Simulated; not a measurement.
**Relaxation: KGaF4**

The input file (plane waves):

```yaml
crystal:
  lattice:
    - [5.070867, 0.0, 0.0]
    - [0.0, 5.070867, 0.0]
    - [0.0, 0.0, 6.198061]
  atoms:
    - { symbol: K, position: [0.0, 0.5, 0.5] }
    - { symbol: K, position: [0.5, 0.0, 0.5] }
    - { symbol: Ga, position: [0.0, 0.0, 0.0] }
    - { symbol: Ga, position: [0.5, 0.5, 0.0] }
    - { symbol: F, position: [0.2989, 0.7989, 0.0] }
    - { symbol: F, position: [0.2011, 0.2989, 0.0] }
    - { symbol: F, position: [0.7011, 0.2011, 0.0] }
    - { symbol: F, position: [0.7989, 0.7011, 0.0] }
    - { symbol: F, position: [0.0, 0.0, 0.2842] }
    - { symbol: F, position: [0.5, 0.5, 0.7158] }
    - { symbol: F, position: [0.0, 0.0, 0.7158] }
    - { symbol: F, position: [0.5, 0.5, 0.2842] }
  symmetry: { tolerance: 0.0003 }
kpoints:
  mp_grid: { grid: [5, 5, 4], shift: [0, 0, 0] }
magnetization:
  spin_polarized: false
scf:
  occupations: { method: fermi_dirac }
  lower_state_search: "off"
hamiltonian:
  pseudopotentials: { kind: paw }
  xc: r2scan
basis:
  ecutwfc: 500
  fft_grid_basis: typed
relax:
  max_steps: 40
  cell: { p_target: 5.0 }
  f_tol: 0.03
output:
  forces: true
  stress: true
  eigenvalues: true
  bader: true
  populations: true
  elf: true
  write_potential: true
  volumetric_format: npy
  dos:
    e_range: [-12, 8]
    de: 0.05
    projected: { site_lists: { F: [F], Ga: [Ga], K: [K] } }
checkpoint:
  read: saved_state
```

Launch command:

```bash
dft run input.yaml --threads 2 --pin off --max-ram 3584MiB --backend cpu --events-out ev --progress --plain --runs-dir out
```

Origin of the cell: a known structure type with other elements, at an estimated volume, so it need not be a known compound.

The smearing width isn't typed, so it takes its default of 0.1 eV.

The saved state is a converged single point of the same cell.

Steps («new basis» is an SCF on plane waves selected anew at the same cell):

```csv
step,ΔH (meV/atom),max force component (eV/Å),P (GPa),volume (Å³),SCF iterations,step was
1,0.0,2.295,13.04,159.38,6,accepted
2,-39.2,0.425,10.71,153.80,7,accepted
3,-57.8,0.211,5.62,158.84,7,accepted
4,-62.4,0.050,4.50,158.52,6,accepted
5,-62.9,0.026,4.79,157.47,6,accepted
6,-63.0,0.003,4.99,157.29,5,accepted
7,-62.8,0.003,4.98,157.29,6,new basis
```

The starting structure.

Space group P4/mbm (No. 127); the run's cell has a = 5.071 Å, b = 5.071 Å, c = 6.198 Å, α = 90.00°, β = 90.00°, γ = 90.00°. Shortest distances: F–Ga 1.76 Å, F–F 2.54 Å, F–K 2.87 Å, K–K 3.59 Å, Ga–Ga 3.59 Å.

The relaxed structure.

Space group P4/mbm (No. 127); the run's cell has a = 5.086 Å, b = 5.086 Å, c = 6.079 Å, α = 90.00°, β = 90.00°, γ = 90.00°. Shortest distances: F–Ga 1.83 Å, F–F 2.42 Å, F–K 2.82 Å, K–K 3.60 Å, Ga–Ga 3.60 Å.

```
CELL_PARAMETERS angstrom
5.08645 0.00000 0.00000
0.00000 5.08645 0.00000
0.00000 0.00000 6.07949
ATOMIC_POSITIONS crystal
K 0.00000 0.50000 0.50000
K 0.50000 0.00000 0.50000
Ga 0.00000 0.00000 0.00000
Ga 0.50000 0.50000 0.00000
F 0.32722 0.82722 0.00000
F 0.17278 0.32722 0.00000
F 0.67278 0.17278 0.00000
F 0.82722 0.67278 0.00000
F 0.00000 0.00000 0.30070
F 0.50000 0.50000 0.69930
F 0.00000 0.00000 0.69930
F 0.50000 0.50000 0.30070
```

- Enthalpy lowered by: 62.8 meV/atom
- Volume change: -1.31 %
- Final pressure: 4.98 GPa
- Relaxation steps listed: 7

Caveats: the relaxation held the start's symmetry, so the end may be a saddle point.

It ran for 110 s on 2 threads of Arm Neoverse V2 (shared host), peak memory 0.86 GiB, from a saved density.
